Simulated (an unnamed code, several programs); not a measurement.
An ordered 4-atom cell of ZnSnSb2 on the zincblende lattice (P-4m2), relaxed with r2SCAN in the unnamed code (plane waves, PAW): it is tetragonal, P-4m2 (No. 115); conventional cell a = 4.488 Å, c = 6.271 Å, 31.57 Å³ an atom. Around Zn lie 4 Sb at 2.64 Å; around Sb lie 2 Zn at 2.64 Å and 2 Sn at 2.84 Å; around Sn lie 4 Sb at 2.84 Å. The cell was then scaled with its shape and fractional coordinates held, which makes it stiffer than a relaxed compression. Simulation only: spin-unpolarised, and no claim that this is the phase found in nature.

```csv
V (Å³/atom),E (meV/atom)
29.675,18.87
31.569,0.00
32.516,3.95
33.463,15.11
```

**Question.** Pass a cubic E = c₀ + c₁u + c₂u² + c₃u³, with u = V − 31.806 Å³, through these points.

**Answer.** c₀ = 0.24, c₁ = +2.114, c₂ = 4.557, c₃ = -0.2522 (meV and Å³).

**Question.** Where is the minimum, and what bulk modulus follows?

**Answer.** dE/du = 0 at u = -0.228, so V₀ = 31.58 Å³. B = V₀ d²E/dV² = 31.58 × (2c₂ + 6c₃u) = 31.58 × 9.458 = 299 meV/Å³, and 1 meV/Å³ is 0.16022 GPa: 48 GPa. A third-order Birch-Murnaghan fit to all five points gives 31.57 Å³ and 48 GPa.

**Question.** Predict the energy and the pressure at the withheld volume, 30.622 Å³.

**Answer.** With u = -1.184: E ≈ 4.54 meV and P = −dE/dV ≈ +1.56 GPa. The run gives 4.37 meV and, from its stress, +1.54 GPa.

Run times: 5 of the runs behind this (r2SCAN single point; inputs of 4 atoms) needed 13 to 14 s of wall time each (median 13 s), on 2 threads of Arm Neoverse V2. Launch command: `dft run input.yaml --threads 2 --pin off --max-ram 2764MiB --backend cpu --events-out ev --progress --plain --runs-dir out`. The hosts were shared, and the unnamed code was a development build.
